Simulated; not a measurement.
Start of a relaxation of TiNbTe3:

Space group P-31m (No. 162). a = 6.700 Å, b = 6.700 Å, c = 6.600 Å, α = 90.00°, β = 90.00°, γ = 120.00°
```csv
atom,site,symmetry,x,y,z
Ti,1b,-3.m,0.0000,0.0000,0.5000
Ti,1a,-3.m,0.0000,0.0000,0.0000
Nb,2c,3.2,0.6667,0.3333,0.0000
Te,6k,..m,0.0000,0.6667,0.7500
```

These are results of an electronic-structure code, DFT PBE, scalar-relativistic, plane waves, PAW, not measurements. Cutoff 420 eV, Gaussian smearing, Γ-centred meshes. Cell and atoms relax first on a coarse mesh, the cell is then made exact in the group found at 0.06 to 0.08 Å, and last on a converged mesh; the steps can't lower the symmetry of their start. No spin polarisation.

A guess keeps its type if space group and coordination stay and the shape of the cell changes little (axis ratios within about 15 %, angles within 6°); the volume may change.

Problem. Does it keep its structure type, or change into something else?

Solution. It keeps its type. The symmetry stays P-31m (No. 162). The volume per atom shrinks by 1.3 %, from 25.7 to 25.3 Å³. The shortest distance goes from 2.78 Å (Nb–Te and Ti–Te) to 2.74 Å (Ti–Te). The ratio c/a of the conventional cell changes by a factor of 1.00. Counting neighbours within 15 % of an atom's shortest distance, the start has Nb 6, Te 4, Ti 6 and the end Nb 6, Te 4, Ti 6.

The last run used a 6×6×6 mesh for its 10-atom cell and Gaussian smearing of 0.10 eV. Spin–orbit coupling, which can matter for Te, is left out. A structure relaxed within its symmetry needn't be a true minimum. Another cell of the same search, in P2_1/m, lies 57 meV/atom lower, so this cell isn't the stable form at this level.

Wall-clock times with 10 atoms in the input, where recorded: PBE single point, 78 s; PBE cell relaxation (3 runs), 36 s to 7.1 min each. They ran on one thread of Intel Xeon Platinum 8488C (Sapphire Rapids). Launch command: `dft run input.yaml --threads 1 --pin off --max-ram 2560MiB --backend cpu --events-out ev --progress --plain --runs-dir out`. This isn't a like-for-like benchmark. The hosts were shared with other jobs. The program was a development build.
